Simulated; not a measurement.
Level of theory: DFT PBE, scalar-relativistic, plane waves, PAW. All cells share a 420 eV cutoff and Γ-centred k meshes spaced about 0.3 Å⁻¹ or finer (0.25 for metals, 2π included). No spin polarisation in the final relaxations.

Temperature and zero-point effects are left out. All come from trial cells, and lower structures may exist.

Problem. These unrelaxed guesses for Sc₂Al₃As₃ are each relaxed within their symmetry. Order them by the energy at which they end, lowest first.
A.

```xyz
8
Lattice="3.9934 0.0000 0.0000 0.0000 3.9934 0.0000 0.0000 0.0000 9.0219" Properties=species:S:1:pos:R:3 pbc="T T T"
Sc    1.9967    0.0000    6.7630
Sc    0.0000    1.9967    2.2589
Al    0.0000    0.0000    4.5109
Al    0.0000    0.0000    0.0000
Al    1.9967    1.9967    4.5109
As    0.0000    1.9967    6.7893
As    1.9967    0.0000    2.2325
As    1.9967    1.9967    0.0000
```

B.

```xyz
8
Lattice="4.2054 0.0000 0.0000 0.0000 4.3510 0.0000 0.0000 0.0000 8.2487" Properties=species:S:1:pos:R:3 pbc="T T T"
Sc    0.0000    0.0000    2.0408
Sc    0.0000    0.0000    6.2079
Al    0.0000    2.1755    0.0000
Al    2.1027    0.0000    4.1243
Al    2.1027    0.0000    0.0000
As    2.1027    2.1755    2.0826
As    2.1027    2.1755    6.1661
As    0.0000    2.1755    4.1243
```

C.

```xyz
8
Lattice="3.9000 0.0000 0.0000 -1.9500 3.3775 0.0000 0.0000 0.0000 11.3000" Properties=species:S:1:pos:R:3 pbc="T T T"
Sc    0.0000    2.2517    1.5255
Sc    1.9500    1.1258    9.7745
Al    1.9500    1.1258    6.8365
Al    0.0000    0.0000    5.6500
Al    0.0000    2.2517    4.4635
As    1.9500    1.1258    3.0510
As    0.0000    2.2517    8.2490
As    0.0000    0.0000    0.0000
```

Solution. C (ends in P-3m1, 0 meV/atom), A (ends in P-4m2, 124 meV/atom), B (ends in Pmmm, 142 meV/atom).

With atoms moved at random, P-3m1 came back. Without a clear test, and held by symmetry: P-4m2 and Pmmm. Some candidate types were left out of the draw beforehand, so a known form may be missing.

Timing: 6 of the runs behind this (PBE cell relaxation; inputs of 8 atoms) needed 45 s to 4.5 min of wall time each (median 2.3 min), on one thread of Arm Neoverse V1. Launch command: `dft run input.yaml --threads 1 --pin off --max-ram 2560MiB --backend cpu --events-out ev --progress --plain --runs-dir out`. The hosts were shared, and the program was a development build.
